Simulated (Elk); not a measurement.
# Core levels through a slab: Bi (110), 5 layers

The slab, cut from the fcc crystal, was relaxed on PAW files and then solved with all electrons (bulk row: 10×7×10 mesh):

```
Bi
1.0
     3.55389    0.00000    0.00000
     0.00000    5.02596    0.00000
     0.00000    0.00000   20.10780
Bi
5
Direct
  0.00000 0.00000 0.33040
  0.50000 0.50000 0.39797
  0.00000 0.00000 0.50000
  0.50000 0.50000 0.60203
  0.00000 0.00000 0.66960
```

Computed with Elk 11.2.3 (with local patches); functional PBE, scalar-relativistic. Settings: a Γ-centred 10×7×1 k mesh, Fermi–Dirac smearing of 0.1 eV, R·Kmax = 7, lmax = 8, sphere radii Bi 2.79 bohr, no spin polarisation. Methods: all-electron APW+lo with Dirac cores.

Spin–orbit coupling is left out of the bands (the Dirac cores keep it), which matters for the heavy atoms. Elk's basis wasn't converged run by run.

Kohn–Sham Bi 4f7/2 levels count as depth below the Fermi level.

```json
{"atom": "Bi1", "height (Å)": "0.00", "level (eV)": "?", "sphere charge (e)": "81.086"}
{"atom": "Bi2", "height (Å)": "1.36", "level (eV)": "145.56", "sphere charge (e)": "81.057"}
{"atom": "Bi3", "height (Å)": "3.41", "level (eV)": "145.53", "sphere charge (e)": "81.036"}
{"atom": "bulk", "height (Å)": "–", "level (eV)": "145.63", "sphere charge (e)": "81.063"}
```

Question: What belongs in the row "Bi1", column "level (eV)"?

Answer: 145.40.

Question: What work function follows from the Coulomb potential in the vacuum?

Answer: 4.13 eV.

Question: With a whole 4f7/2 hole on the outer or on the middle atom of every cell, what is the shift of the outer atom?

Answer: -0.15 eV (total-energy difference; 155.22 against 155.37 eV), where the ground-state levels alone give -0.13 eV. The difference, -0.02 eV, is the final state's part, for a whole layer of holes, and lies within the error of the set-up. The hole is shared by both spins, which puts the absolute values above those of a spin-polarised hole, and the one-sided hole has no dipole correction.

Time and hardware: 4 timed runs behind this (inputs of 2 to 5 atoms) took 10 s to 2.3 min of wall time each, on 2 threads of Arm Neoverse V2. Launch command: `OMP_NUM_THREADS=2 elk`. The hosts were shared with other jobs.
